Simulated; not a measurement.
5 guesses for SnGe2 and where they end

The calculation used DFT PBE, scalar-relativistic, plane waves, PAW. All cells share a 420 eV cutoff and Γ-centred k meshes spaced about 0.3 Å⁻¹ or finer (0.25 for metals, 2π included). No spin polarisation in the final relaxations.

Each guess was relaxed in cell and atoms at zero pressure, within the symmetry of its start. All energies are static (0 K, no zero-point motion). Coordination counts Ge atoms around Sn (those within 1.25 times the shortest such distance or 1.15 times the sum of covalent radii; a plus sign parts nearer from farther groups).

```
guess                            made from  start group  V start (Å³/atom)  end group  V end (Å³/atom)  coordination at the end  gap on mesh (eV)  E over the lowest end (meV/atom)
    1                          random cell       I4_1md               22.9   I4_1/amd             22.3                   Sn 4+2                 0                               135
    2  a cell proposed by chemical analogy        P-3m1               22.6      P-3m1             23.1                     Sn 6                 0                               118
    3  a cell proposed by chemical analogy        P-3m1               24.9      P-3m1             28.0                     Sn 3                 0                                 0
    4  a cell proposed by chemical analogy        P-3m1               24.9          ?                ?                        ?                 ?                                 ?
    5  a cell proposed by chemical analogy         Imma               25.0       Imma             27.9                     Sn 2                 0                                10
```

Guess 4 as it starts:

Space group P-3m1 (No. 164). a = 4.130 Å, b = 4.130 Å, c = 10.130 Å, α = 90.00°, β = 90.00°, γ = 120.00°
```tsv
atom	site	symmetry	x	y	z
Sn	2d	3m.	0.3333	0.6667	0.5417
Ge	2c	3m.	0.0000	0.0000	0.8750
Ge	2d	3m.	0.3333	0.6667	0.7917
```

Q: Predict the end of this guess and its energy over the lowest end.

A: It ends in Sn and Ge ordered on diamond sites, space group P-3m1 (No. 164), with a = 4.278 Å, c = 10.655 Å, 28.1 Å³/atom and no gap. It lies 51 meV/atom over the lowest end, above guess 5 and below guess 2. Counting Ge atoms around Sn, this end has Sn 1 and the lowest (guess 3) has Sn 3.

```
Sn Ge
1.0
     4.27829    0.00000    0.00000
    -2.13914    3.70511    0.00000
     0.00000    0.00000   10.65471
Sn Ge
2 4
Direct
  0.33333 0.66667 0.55953
  0.66667 0.33333 0.44047
  0.00000 0.00000 0.88220
  0.33333 0.66667 0.81151
  0.00000 0.00000 0.11780
  0.66667 0.33333 0.18849
```

Energies over the elements count from the elements' standard structures at the same level, with no fitted energy shifts. The references include grey tin.

Q: Is the lowest end bound against the elements?

A: No: its formation energy is +0.04 eV/atom. The separate elements lie lower, so it is unstable against them.

For metals, differences of a few meV/atom aren't resolved. The zero gap of P-3m1 at 28.0 Å³/atom, Imma, P-3m1 at 28.1 Å³/atom may come from the functional, which often closes small gaps. Cells relaxed within their symmetry can be saddle points. A lower structure may well exist outside this small set. Some structure types and database cells were kept out of the candidates from the start, so a known form may be missing.

Cost: 10 of the runs behind this (PBE cell relaxation; inputs of 3 to 6 atoms) took 31 s to 15 min of wall time each (median 3.5 min), on one thread of Intel Xeon at 2.5 GHz (Skylake/Cascade Lake). Launch command: `dft run input.yaml --threads 1 --pin off --max-ram 2560MiB --backend cpu --events-out ev --progress --plain --runs-dir out`. The hosts were shared with other jobs. The program was a development build.
